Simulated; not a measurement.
# TiTe, rocksalt type: two electronic states of one cell

An SCF can end in more than one state. Here TiTe, rocksalt type, a borrowed structure type, volume estimated, is run from each state found earlier: which lies lowest, and what else changes?

Method: DFT, PBE, plane waves, PAW.

## 1. Geometry

The structure is cubic, space group Fm-3m (No. 225). The conventional cell has a = 5.920 Å, b = 5.920 Å, c = 5.920 Å, α = 90.00°, β = 90.00°, γ = 90.00°. Ti (site symmetry m-3m) is surrounded by 6 Te at 2.96 Å. Around Te (site symmetry m-3m) lie 6 Ti at 2.96 Å.

The coordinates stand in the input below.

The states: A, Ti1 up, Ti2 down (collinear spin); B, Ti1 up, Ti2 up (collinear spin). Each run reads its own saved solution as saved_state.

## 2. Run from state A

input.yaml reads:

```yaml
crystal:
  lattice:
    - [5.91973971, 2.95986986, 2.95986986]
    - [2.95986986, 5.91973971, 2.95986986]
    - [2.95986986, 2.95986986, 5.91973971]
  atoms:
    - { symbol: Ti, position: [0.0, 0.0, 0.0], spin: 2.0 }
    - { symbol: Ti, position: [0.5, 0.5, 0.5], spin: -2.0 }
    - { symbol: Te, position: [0.25, 0.25, 0.25] }
    - { symbol: Te, position: [0.75, 0.75, 0.75] }
kpoints:
  mp_grid: { grid: [6, 6, 6], shift: [0, 0, 0] }
  band_path:
    path:
      - [0.0, 0.0, 0.0]
      - [0.5, 1.0, 0.5]
      - [0.875, 1.25, 0.875]
      - [1.125, 1.125, 0.75]
      - [0.0, 0.0, 0.0]
      - [1.0, 1.0, 1.0]
      - [1.0, 1.25, 0.75]
      - [0.5, 1.0, 0.5]
    npoints: 8
magnetization:
  spin_polarized: true
scf:
  occupations: { method: fermi_dirac }
  lower_state_search: "off"
  max_iter: 200
hamiltonian:
  pseudopotentials: { kind: paw }
  xc: pbe
basis:
  ecutwfc: 420
  fft_grid_basis: typed
output:
  forces: true
  stress: true
  eigenvalues: true
  bader: true
  populations: true
  elf: true
  write_potential: true
  volumetric_format: npy
  dos:
    e_range: [-12, 8]
    de: 0.05
    projected: { site_lists: { Te: [Te], Ti: [Ti] } }
checkpoint:
  read: saved_state
```

The program printed (excerpt; [...] marks lines left out):

```text
Warning: checkpoint.read: basis.xc_grid differs: saved 1, current 2 (points along each axis for each point of the dense box; where the key is left out runs that use forces, runs that use the stress, dielectric runs by a finite field, finite-displacement phonons, runs of [...]
Warning: RAYON_NUM_THREADS=1 ignored (pool sized by the plan → 1); use --threads N
[...]
Pseudopotentials: kind: paw
Pseudopotential: Ti, paw, valence charge 12, recommended cutoff 420 eV (normal), Ti.paw
Pseudopotential: Te, paw, valence charge 16, recommended cutoff 420 eV (normal), Te.paw
Functional definition: PBE
[...]
Crystal: 4 atoms, lattice volume = 103.724 Å³
Basis set: ecut = 420 eV, 1973 PW (Γ), exchange–correlation on 100×100×100 points (8 copies of the dense FFT grid, shifted against one another)
Bands: 36, of which v1, the nominal top of the filled ones, is band 28 counted from 1 (27 counted from 0)
Symmetry: 12 space group operations
Space group: R-3m (ITA 166), of the structure as read, at distance tolerance 4.7e-5 Å
Magnetic group: BNS 166.102 (UNI 1332), of the structure as read, at distance tolerance 4.7e-5 Å
k-points: 32 of 216
[...]
Starting moments: Σ|m| = 4 μB on 2 of 4 sites; this step starts from the density that it was given
[...]
the translation (0.5, 0.5, 0.5) carries every atom to within crystal.symmetry.tolerance of an atom of its element with the starting moment reversed, but both spin channels are solved: the run starts from a saved state that isn't shown to keep it, or this solve from the single point that [...]
SCF converged after 12 iterations
Magnetization: -0.0000 μB (28.0000 up, 28.0000 down)
Absolute magnetization: 3.6785 μB (∫|ρ↑−ρ↓|, with the PAW one-centre terms)
Spin contamination: 1.2859 ħ² per cell (⟨S²⟩ above its minimum at these occupations)
Per-site moments (μB) at R_I (Å): [(1.4552314078476907, 1.22094631415625), (-1.4552546355237928, 1.22094631415625), (1.047359849722724e-6, 1.22094631415625), (1.0473598495734003e-6, 1.22094631415625)]
Free energy (F): -18960.658805 eV
[...]
E sigma→0 (E₀):  -18960.547687 eV
Entropy (-TS):   -0.222235 eV (-55.559 meV/atom)
Fermi energy:    11.007280 eV
[...]
--- Forces (eV/Å), atoms counted from 1 ---
  atom   1  Ti     0.00000000    -0.00000000     0.00000000
  atom   2  Ti    -0.00000000     0.00000000     0.00000000
  atom   3  Te    -0.00000836    -0.00000836    -0.00000836
  atom   4  Te     0.00000836     0.00000836     0.00000836
[...]
--- Stress (GPa, compression-positive) ---
       -4.641563      -0.282009      -0.282009
       -0.282009      -4.641563      -0.282009
       -0.282009      -0.282009      -4.641563
  P = ⅓ Tr σ = -4.6416 GPa (-46.416 kbar)
--- Band table (eV; the first three rows and the last of 64) ---
[...]
--- Löwdin populations: 4 sites ---
  site symbol       q [e]    m [muB]
     0     Ti     11.4494     1.7906
     1     Ti     11.4494    -1.7906
     2     Te     16.4221     0.0000
     3     Te     16.4221     0.0000
  spilling = 0.004592 (of n_electrons = 56.000000)
--- Bader charges: 4 sites ---
  site symbol  charge [e]  shift [e]    m [muB]
     0     Ti      1.1979     0.0032     1.5688
     1     Ti      1.1979     0.0032    -1.5688
     2     Te     -1.1979     0.0032     0.0000
     3     Te     -1.1979     0.0032     0.0000
  estimated error of the sums over rays = 4.0e-4 e
```

Run time: 60 s. Hardware: 1 thread of an Arm CPU, shared host; peak memory 0.6 GiB.

## 3. State A: levels and charges

Counts of states in windows (eV from the Fermi level; tetrahedra), total and projected:

```
from    to  total    up  down  Te p  Ti s  Ti d
-6.0  -5.0   1.95  0.98  0.98  1.37  0.34  0.17
-5.0  -4.0   2.40  1.20  1.20  1.86  0.18  0.25
-4.0  -3.0   5.21  2.60  2.60  3.88  0.09  1.12
-3.0  -2.0   2.32  1.16  1.16  1.74  0.01  0.54
-2.0  -1.0   0.24  0.12  0.12  0.11  0.00  0.12
-1.0   0.0   3.57  1.78  1.78  0.19  0.05  3.21
 0.0   1.0   6.02  3.01  3.01  0.33  0.23  5.22
```

The bands computed are complete only to about 1.9 eV above the Fermi level.

Gathered by element (positive charge: electrons given up): Löwdin charges also hold the electrons that the projection spills.

```
element  atoms  Bader charge (e)  Bader volume (Å³)  Löwdin charge (e)  Bader moment, size (μB)
     Ti      2             +1.20               14.7              +0.55                     1.57
     Te      2             -1.20               37.2              -0.42                     0.00
```

Löwdin charges rest on a small set of atomic orbitals that misses 0.5 % of the electrons, so they need not add up to the cell's charge and can differ from Bader's even in sign.

The main site moments: Ti1 up, Ti2 down.

## 4. State B: the run

input.yaml: that of step 2 with these lines changed.

```diff
@@ -7,3 +7,3 @@
     - { symbol: Ti, position: [0.0, 0.0, 0.0], spin: 2.0 }
-    - { symbol: Ti, position: [0.5, 0.5, 0.5], spin: -2.0 }
+    - { symbol: Ti, position: [0.5, 0.5, 0.5], spin: 2.0 }
     - { symbol: Te, position: [0.25, 0.25, 0.25] }
@@ -12,13 +12,2 @@
   mp_grid: { grid: [6, 6, 6], shift: [0, 0, 0] }
-  band_path:
-    path:
-      - [0.0, 0.0, 0.0]
-      - [0.5, 1.0, 0.5]
-      - [0.875, 1.25, 0.875]
-      - [1.125, 1.125, 0.75]
-      - [0.0, 0.0, 0.0]
-      - [1.0, 1.0, 1.0]
-      - [1.0, 1.25, 0.75]
-      - [0.5, 1.0, 0.5]
-    npoints: 8
 magnetization:
```

The program printed (excerpt; [...] marks lines left out):

```text
Warning: checkpoint.read: basis.xc_grid differs: saved 1, current 2 (points along each axis for each point of the dense box; where the key is left out runs that use forces, runs that use the stress, dielectric runs by a finite field, finite-displacement phonons, runs of [...]
Warning: RAYON_NUM_THREADS=1 ignored (pool sized by the plan → 1); use --threads N
[...]
Pseudopotentials: kind: paw
Pseudopotential: Ti, paw, valence charge 12, recommended cutoff 420 eV (normal), Ti.paw
Pseudopotential: Te, paw, valence charge 16, recommended cutoff 420 eV (normal), Te.paw
Functional definition: PBE
[...]
Crystal: 4 atoms, lattice volume = 103.724 Å³
Basis set: ecut = 420 eV, 1973 PW (Γ), exchange–correlation on 100×100×100 points (8 copies of the dense FFT grid, shifted against one another)
Bands: 36, of which v1, the nominal top of the filled ones, is band 28 counted from 1 (27 counted from 0)
Symmetry: 24 space group operations
Space group: Fm-3m (ITA 225), of the structure as read, at distance tolerance 4.7e-5 Å
[...]
Entropy (-TS):   -0.259594 eV (-64.898 meV/atom)
Fermi energy:    11.061794 eV
[...]
--- Forces (eV/Å), atoms counted from 1 ---
  atom   1  Ti    -0.00000000     0.00000000    -0.00000000
  atom   2  Ti    -0.00000000     0.00000000     0.00000000
  atom   3  Te     0.00000000     0.00000000    -0.00000000
  atom   4  Te     0.00000000     0.00000000    -0.00000000
[...]
--- Stress (GPa, compression-positive) ---
       -4.547570       0.013707       0.013707
        0.013707      -4.547570       0.013707
        0.013707       0.013707      -4.547570
  P = ⅓ Tr σ = -4.5476 GPa (-45.476 kbar)
--- Band table (eV; the first three rows and the last of 64) ---
[...]
--- Löwdin populations: 4 sites ---
  site symbol       q [e]    m [muB]
     0     Ti     11.4555     1.8073
     1     Ti     11.4555     1.8073
     2     Te     16.4138    -0.1059
     3     Te     16.4138    -0.1059
  spilling = 0.004666 (of n_electrons = 56.000000)
--- Bader charges: 4 sites ---
  site symbol  charge [e]  shift [e]    m [muB]
     0     Ti      1.1970     0.0028     1.5703
     1     Ti      1.1970     0.0028     1.5703
     2     Te     -1.1970     0.0028     0.1720
     3     Te     -1.1970     0.0028     0.1720
  estimated error of the sums over rays = 4.1e-4 e
```

Run time: 60 s. Hardware: 1 thread of an Arm CPU, shared host; peak memory 0.56 GiB.

## 5. What state B looks like

States per cell by energy window, from dos.tsv and pdos.tsv (tetrahedra; eV from the Fermi level):

```
from    to  total    up  down  Te p  Ti s  Ti d
-7.0  -6.0   0.01  0.01  0.00  0.00  0.00  0.00
-6.0  -5.0   2.19  1.41  0.78  1.57  0.35  0.19
-5.0  -4.0   2.30  1.00  1.30  1.79  0.17  0.24
-4.0  -3.0   5.27  2.81  2.46  3.93  0.09  1.13
-3.0  -2.0   2.12  0.74  1.38  1.60  0.00  0.48
-2.0  -1.0   0.40  0.32  0.08  0.11  0.00  0.27
-1.0   0.0   3.22  3.05  0.17  0.10  0.05  2.96
 0.0   1.0   6.66  4.67  1.99  0.37  0.27  5.71
```

The bands computed are complete only to about 1.2 eV above the Fermi level.

Gathered by element (positive charge: electrons given up): Löwdin charges also hold the electrons that the projection spills.

```
element  atoms  Bader charge (e)  Bader volume (Å³)  Löwdin charge (e)  Bader moment, size (μB)
     Ti      2             +1.20               14.6              +0.54                     1.57
     Te      2             -1.20               37.2              -0.41                     0.17
```

The Löwdin projection spills 0.5 % of the electrons and depends on the orbitals chosen; where it disagrees with Bader's partition, neither is an observable.

The main site moments: Ti1 up, Ti2 up.

## 6. Results

```
state  free energy (meV/atom)  largest site moment (μB)  size of the net moment (μB/cell)  gap (eV)  pressure (GPa)  largest force (eV/Å)  SCF cycles
    A                     0.0                      1.46                              0.00     metal            -4.6                  0.00          12
    B                    27.8                      1.47                              3.48     metal            -4.5                  0.00          13
```

State A wins by 27.8 meV per atom over B. Every run converged, so convergence alone does not show that a state is the lowest.
